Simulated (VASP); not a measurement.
The system is Fe3Cl.

```xyz
4
Lattice="0.0000 3.4270 3.4270 3.4270 0.0000 3.4270 3.4270 3.4270 0.0000" Properties=species:S:1:pos:R:3 pbc="T T T"
Fe    5.1405    5.1405    5.1405
Fe    1.7135    1.7135    1.7135
Fe    0.0000    0.0000    0.0000
Cl    3.4270    3.4270    3.4270
```

The cell was built by a generator and needn't be a form met in nature.

| Quantity | Value |
| --- | --- |
| Program | VASP 6.6.1 |
| Task | relaxation of cell and atoms |
| Functional | PBE |
| Potentials or basis | VASP PAW PBE potentials, release 64 (Fe, Cl) |
| Cutoff | 600 eV |
| k mesh | 7 × 7 × 7 |
| Occupations | gaussian, width 0.05 eV |
| Spin | collinear spin, ferromagnetic start |
| Starting moments | [3.0, 3.0, 3.0, 0.0] μB |

At the start: pressure -16.0 GPa; volume 20.12 Å³/atom.

Task: Where does the relaxation end?

Result: Over 5 steps the energy falls by 484.7 meV/atom and the volume is 13.35 Å³/atom (-33.6 %); space group Fm-3m (No. 225, to 0.05 Å); moment 8.13 μB per cell.

Step by step:
```
step  energy change (eV)  largest force (eV/Å)  pressure (GPa)  volume (Å³)
   1              0.0000                0.0000          -16.05        80.50
   2             -1.7674                0.0000           -7.86        59.22
   3             -1.9383                0.0000           -0.61        53.64
   4             -1.9387                0.0000            0.35        53.17
   5             -1.9388                0.0000           -0.13        53.42
```

Final structure:
```xyz
4
Lattice="0.0000 2.9891 2.9891 2.9891 0.0000 2.9891 2.9891 2.9891 0.0000" Properties=species:S:1:pos:R:3 pbc="T T T"
Fe    4.4837    4.4837    4.4837
Fe    1.4946    1.4946    1.4946
Fe    2.9891    5.9783    2.9891
Cl    2.9891    2.9891    2.9891
```

Caveat: the volume moved by over 15 % at a fixed basis, so the end points are rough; only a ferromagnetic start was run, and an antiferromagnetic order may lie lower in energy.

Time and hardware: the PBE cell relaxation behind this (4 atoms in its input) needed 4.3 min of wall time on one MPI rank of Intel Xeon 6975P-C (Granite Rapids). Command: `mpirun -np 1 vasp_std > vasp.out`. The host was shared, so the time is rough.
